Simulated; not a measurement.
Computed with an electronic-structure code, DFT PBE, scalar-relativistic, plane waves, PAW. Each cell gets a short relaxation within its symmetry: 420 eV, a coarse mesh through Γ, smearing of 0.2 eV, at most 16 steps to 0.08 eV/Å and 0.8 GPa. No spin polarisation. Energies are free energies per atom, good to about 0.1 eV/atom between metallic cells, end volumes are rough, and groups of ends are read at 0.1 Å.

Two trial cells of In3Sb2As, not yet relaxed:

A.

```xyz
6
Lattice="-2.8937 2.8937 4.6366 2.8937 -2.8937 4.6366 2.8937 2.8937 -4.6366" Properties=species:S:1:pos:R:3 pbc="T T T"
In    0.0000    2.8937    2.3183
In    2.8937    0.0000    2.3183
In    0.0000    0.0000    0.0000
Sb    0.0000    0.0000    2.3746
Sb    0.0000    0.0000    6.8987
As    0.0000    0.0000    4.6366
```

B.

```xyz
6
Lattice="-3.0508 3.0508 4.6531 3.0508 -3.0508 4.6531 3.0508 3.0508 -4.6531" Properties=species:S:1:pos:R:3 pbc="T T T"
In    0.0000    3.0508    2.3266
In    3.0508    0.0000    2.3266
In    0.0000    0.0000    4.6531
Sb    0.0000    0.0000    6.7498
Sb    0.0000    0.0000    2.5564
As    0.0000    0.0000    0.0000
```

Question: Does the order of the two change on relaxation?

Answer: As given, A is lower by 0.41 eV/atom. Relaxed, both fall into the same structure. A goes from I4/mmm at 25.9 Å³/atom to I4/mmm at 34.5 Å³/atom and gains 0.85 eV/atom. B goes from I4/mmm at 28.9 Å³/atom to I4/mmm at 34.4 Å³/atom and gains 1.26 eV/atom. The closest pair in A goes from Sb–As at 2.26 Å to Sb–As at 2.77 Å. The closest pair in B goes from In–Sb at 2.10 Å to Sb–As at 2.78 Å. At the end, in A: around In on a site of symmetry -4m2 lie 4 Sb at 2.96 Å; Sb has 1 As at 2.77 Å and 5 In at 2.96–3.14 Å; As is surrounded by 2 Sb at 2.77 Å; 1 more site not described. The lowest end among all the guesses of this search lies 0.27 eV/atom under the better of the two.

Spin–orbit coupling, which can matter for Sb, is left out.

Time and hardware: of two of the runs behind this (PBE cell relaxation; inputs of 6 atoms), the shorter needed 1.7 min of wall time and the longer 1.9 min, on one thread of Arm Neoverse V1. Launch command: `dft run input.yaml --threads 1 --pin off --max-ram 2560MiB --backend cpu --events-out ev --progress --plain --runs-dir out`. The hosts were shared, so the times are rough. The program was a development build.
